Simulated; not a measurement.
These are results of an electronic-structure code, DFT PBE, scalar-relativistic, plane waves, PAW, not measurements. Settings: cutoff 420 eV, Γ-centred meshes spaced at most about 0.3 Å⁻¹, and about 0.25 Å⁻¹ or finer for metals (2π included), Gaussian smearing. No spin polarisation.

These are static total energies at zero pressure.

Two relaxed structures of Ge3Pt:

A. Space group Pm-3n (No. 223), cubic, a = 5.245 Å. Ge has 2 Ge at 2.62 Å, 4 Pt at 2.93 Å and 8 Ge at 3.21 Å; Pt is surrounded by 12 Ge at 2.93 Å.

B. Space group P6_3/mmc (No. 194), hexagonal, a = 4.648 Å, c = 8.040 Å. Ge on a site of symmetry -6m2 has 3 Pt at 2.68 Å and 6 Ge at 3.02 Å; around Ge on a site of symmetry 3m lie 1 Pt at 2.64 Å, 1 Ge at 2.77 Å, 6 Ge at 2.96–3.02 Å and 3 Pt at 3.02 Å; around Pt lie 5 Ge at 2.64–2.68 Å and 6 Ge at 3.02 Å.

Question: Which is lower in energy, and by how much?

Answer: B is lower, by 71 meV/atom. A has the A15 type, space group Pm-3n (No. 223), 18.0 Å³/atom and no gap on its mesh; B has the Na3As type, space group P6_3/mmc (No. 194), 18.8 Å³/atom and no gap. Counting Ge atoms around Pt (those within 1.25 times the shortest such distance or 1.15 times the sum of covalent radii, 1.27 where that leaves under three; a plus sign parts nearer from farther groups), A has Pt 12 and B has Pt 5+6. A holds Ge–Ge chains (shortest 2.62 Å); in B the shortest Ge–Ge distance is 2.77 Å, near bonding range too. The lower one is the more open, so pressure narrows the difference. Even the lower one lies +0.05 eV/atom against the reference forms of the elements (uncorrected), so neither is stable at this level. Both come from invented guesses. The lowest form computed isn't among them: it has space group R-3m (No. 166), 18.1 Å³/atom and lies 84 meV/atom below the best shown.

These runs have no spin–orbit coupling, which can matter for Pt. Cells relaxed within their symmetry can be saddle points. Some types were kept out of the candidates beforehand, so the set may lack a known form.
